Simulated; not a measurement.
All numbers below come from DFT PBE, scalar-relativistic, plane waves, PAW. Settings: cutoff 420 eV, Γ-centred meshes spaced at most about 0.3 Å⁻¹ (2π included), Gaussian smearing. No spin polarisation.

These are static total energies at zero pressure.

Question: Which of these relaxed structures of MgCd₂Se₃ is the lowest in energy?
A.

```
Mg Cd Se
1.0
     4.34246    0.00000    0.00000
    -2.17123    3.76068    0.00000
     0.00000    0.00000   21.16859
Mg Cd Se
2 4 6
Direct
  0.66667 0.33333 0.33182
  0.33333 0.66667 0.83182
  0.66667 0.33333 0.99846
  0.66667 0.33333 0.66887
  0.33333 0.66667 0.16887
  0.33333 0.66667 0.49846
  0.66667 0.33333 0.12528
  0.66667 0.33333 0.45489
  0.66667 0.33333 0.79568
  0.33333 0.66667 0.29568
  0.33333 0.66667 0.62528
  0.33333 0.66667 0.95489
```

B.

```
Mg Cd Se
1.0
     4.00720    0.00000    0.00000
    -2.00360    3.47033    0.00000
     0.00000    0.00000    9.81262
Mg Cd Se
1 2 3
Direct
  0.00000 0.00000 0.50000
  0.33333 0.66667 0.17043
  0.66667 0.33333 0.82957
  0.66667 0.33333 0.34237
  0.33333 0.66667 0.65763
  0.00000 0.00000 0.00000
```

Answer: A. The other, B, lies 112 meV/atom higher. Forms: A P6_3mc; B P-3m1. Counting Se atoms around Cd and Mg (those within 1.25 times the shortest such distance or 1.15 times the sum of covalent radii, 1.27 where that leaves under three): A has Mg 4, Cd 4; B has Mg 6, Cd 6. Both come from invented guesses.

Cells relaxed within their symmetry can be saddle points. Some structure types and database cells were kept out of the candidates from the start, so a known form may be missing.
